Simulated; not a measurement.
Two free-standing sheets computed with a PAW code: LiCl (honeycomb monolayer, relaxed with r2SCAN, a = 3.947 Å); ZrSe2 (1T monolayer, relaxed with r2SCAN, a = 3.811 Å). Levels count from the vacuum; they are Kohn-Sham or hybrid levels of free sheets, without interface dipoles, strain from stacking or quasiparticle shifts. Simulated, non-magnetic, generated structures, which need not be known phases.

```tsv
level	LiCl valence top (eV)	LiCl conduction bottom (eV)	ZrSe2 valence top (eV)	ZrSe2 conduction bottom (eV)
PBE	-7.32	-1.36	-5.67	-5.08
r2SCAN	-7.68	-0.88	-6.02	-5.11
HSE06	-8.29	-1.10	-6.22	-4.97
PBE0	-8.70	-0.80	-6.54	-4.64
```

(1) Work out the band offsets of the pair with HSE06.

(2) Which type of alignment is that, and where do carriers collect?

(3) What is the lattice mismatch?

(4) Do the edges of LiCl straddle the water redox levels at pH 0, −4.44 and −5.67 eV?

Answers

(1) Valence offset: -6.22 − (-8.29) = 2.07 eV, with ZrSe2 on top. Conduction offset: |-1.10 − (-4.97)| = 3.87 eV, with ZrSe2 lower.

(2) Type I: both edges of ZrSe2 lie inside the gap of LiCl, so electrons and holes collect in ZrSe2. All levels in the table give this type.

(3) (3.811 − 3.947)/3.947 = -3.4 %, so a stack forms a moiré pattern or strains both layers.

(4) The conduction bottom, -1.10 eV, lies 3.34 eV above H⁺/H₂, and the valence top, -8.29 eV, 2.62 eV below O₂/H₂O: yes, before overpotentials and solvation.

The runs are scalar-relativistic, without spin-orbit coupling.

The meshes of the hybrids are coarse, so their gaps aren't converged to the digits shown.

Time and hardware: 12 timed runs behind this (inputs of 2 to 3 atoms) took 4.4 to 57 s of wall time each (median 13 s), on 2 threads of AMD EPYC 7R13 (Zen 3), plus one NVIDIA H100 GPU for 8 of the runs. Among them: PBE band structure (2 runs), 4.4 to 5.9 s each on 2 threads; HSE06 single point (2 runs), 31 to 57 s each on one NVIDIA H100 GPU, with 2 threads. Each time covers all that its run computed. The hosts were shared, and the program was a development build.
